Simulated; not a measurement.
Calculated with an electronic-structure code: ThAs, relaxation

Input:

```yaml
crystal:
  lattice:
    - [0.0, 3.020363, 3.020363]
    - [3.020363, 0.0, 3.020363]
    - [3.020363, 3.020363, 0.0]
  atoms:
    - { symbol: Th, position: [0.0, 0.0, 0.0] }
    - { symbol: As, position: [0.5, 0.5, 0.5] }
  symmetry: { tolerance: 0.0003 }
kpoints:
  mp_grid: { grid: [10, 10, 10], shift: [0, 0, 0] }
magnetization:
  spin_polarized: false
scf:
  occupations: { method: fermi_dirac }
  lower_state_search: "off"
hamiltonian:
  pseudopotentials: { kind: paw }
  xc: pbe
basis:
  ecutwfc: 420
  fft_grid_basis: typed
relax:
  max_steps: 40
  cell: { p_target: 0.0 }
output:
  forces: true
  stress: true
  eigenvalues: true
  bader: true
  populations: true
  elf: true
  write_potential: true
  volumetric_format: npy
  dos:
    e_range: [-12, 8]
    de: 0.05
    projected: { site_lists: { As: [As], Th: [Th] } }
  write_density: true
checkpoint:
  read: saved_state
```

Launch command:

```bash
dft run input.yaml --threads 2 --pin off --max-ram 2560MiB --backend cpu --events-out ev --progress --plain --runs-dir out
```

Origin of the cell: a known structure type with other elements, at an estimated volume, so it need not be a known compound.

The smearing width isn't typed, so it takes its default of 0.1 eV.

The saved state is a converged single point of the same cell.

Steps («new basis» is an SCF on plane waves selected anew at the same cell):

```
step  ΔF (meV/atom)  max force component (eV/Å)  P (GPa)  volume (Å³)  SCF iterations   step was
   1            0.0                       0.000    -1.39        55.11               5   accepted
   2            3.4                       0.000     2.59        53.00               6   rejected
   3           -1.8                       0.000    -0.06        54.35               9   accepted
   4           -1.8                       0.000     0.00        54.32               3   accepted
   5           -1.7                       0.000     0.00        54.32               5  new basis
```

Before:

Space group Fm-3m (No. 225); the run's cell has a = 4.271 Å, b = 4.271 Å, c = 4.271 Å, α = 60.00°, β = 60.00°, γ = 60.00°. Shortest distances: As–Th 3.02 Å.

The relaxed structure.

Space group Fm-3m (No. 225); the run's cell has a = 4.251 Å, b = 4.251 Å, c = 4.251 Å, α = 60.00°, β = 60.00°, γ = 60.00°. Shortest distances: As–Th 3.01 Å.

```
CELL_PARAMETERS angstrom
0.00000 3.00594 3.00594
3.00594 0.00000 3.00594
3.00594 3.00594 0.00000
ATOMIC_POSITIONS crystal
Th 0.00000 0.00000 0.00000
As 0.50000 0.50000 0.50000
```

```yaml
Free_energy_lowered_by: 1.7 meV/atom
Volume_change: -1.43 %
Final_pressure: 0.00 GPa
Relaxation_steps_listed: 5
```

Caveats: no moments, though an odd count or open d shells may carry them; no spin-orbit coupling, though heavy elements are present; the relaxation held the start's symmetry, so the end may be a saddle point.

Time: 10 s on 2 threads of Arm Neoverse V2, with other jobs on the host, peak memory 0.39 GiB, from a saved density.
